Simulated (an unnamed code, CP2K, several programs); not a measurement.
Energy against volume for KAgF2 as one 4-atom ordering (R-3m) on the rocksalt lattice, at fixed shape and fractional coordinates, computed by several methods (PBE and r2SCAN, where shown, with plane waves in the unnamed code); the cell shown is that of r2SCAN. With free coordinates or axes held, a curve is too stiff, and on another method's shape its minimum isn't the method's own volume. Space group R-3m (No. 166), trigonal; conventional cell a = 3.651 Å, c = 17.195 Å, 16.54 Å³ an atom. K has 6 F at 2.61 Å; Ag has 6 F at 2.49 Å; F has 3 Ag at 2.49 Å and 3 K at 2.61 Å. (Calculated; spin-unpolarised; the phase may be known or hypothetical.) Energies count from each curve's lowest point; fits are third-order Birch-Murnaghan.

```cif
data_structure
_symmetry_space_group_name_H-M 'P 1'
_symmetry_Int_Tables_number 1
_cell_length_a 6.1071
_cell_length_b 6.1071
_cell_length_c 6.1071
_cell_angle_alpha 34.787
_cell_angle_beta 34.787
_cell_angle_gamma 34.787
_cell_volume 66.17
loop_
_atom_site_label
_atom_site_type_symbol
_atom_site_fract_x
_atom_site_fract_y
_atom_site_fract_z
_atom_site_occupancy
K1 K 0.00000 0.00000 0.00000 1
Ag1 Ag 0.50000 0.50000 0.50000 1
F1 F 0.24382 0.24382 0.24382 1
F2 F 0.75618 0.75618 0.75618 1
```

Question: r2SCAN, on the shape of its own relaxed cell, gives
```csv
V (Å³/atom),E (meV/atom)
15.551,11.31
16.047,2.71
16.544,0.00
17.040,2.19
17.536,8.46
```
What equilibrium volume and bulk modulus follow?

Answer: V₀ = 16.56 Å³ an atom and B₀ = 52 GPa.

light PBE (260 eV, its own mesh), on the shape of the cell shown:

| V (Å³/atom) | E (meV/atom) |
| --- | --- |
| 15.220 | 67.77 |
| 15.882 | 44.99 |
| 16.544 | 41.39 |
| 17.205 | 0.00 |
| 17.867 | 18.66 |
| 18.529 | 23.82 |

The points scatter about a smooth fit, as a low cutoff and a light mesh can make them, so no fit is quoted.

PBE, on the shape of its own relaxed cell:
```
V (Å³/atom)  E (meV/atom)
     16.602          9.34
     17.132          2.23
     17.661          0.00
     18.191          1.87
     18.721          7.18
```
V₀ = 17.67 Å³ an atom and B₀ = 41 GPa.

Question: PBE/DZVP (CP2K), on the shape of the cell shown, gives
```tsv
V (Å³/atom)	E (meV/atom)
14.558	110.11
15.551	45.97
16.544	12.19
17.536	0.00
18.529	3.62
```
What equilibrium volume and bulk modulus follow?

Answer: V₀ = 17.76 Å³ an atom and B₀ = 42 GPa.

PBE/SZV (CP2K), on the shape of the cell shown:
```csv
V (Å³/atom),E (meV/atom)
14.558,200.70
15.551,100.02
16.544,39.97
17.536,9.18
18.529,0.00
```
The lowest point is an end point, so the minimum isn't bracketed.

Wall time of the runs with 4 atoms in the input, where recorded: PBE single point in the unnamed code (11 runs), 0.53 to 1.5 s each; r2SCAN single point in the unnamed code (5 runs), 3.8 to 4.2 s each. They ran on 2 threads of Arm Neoverse V2. The hosts were shared, and the unnamed code was a development build.
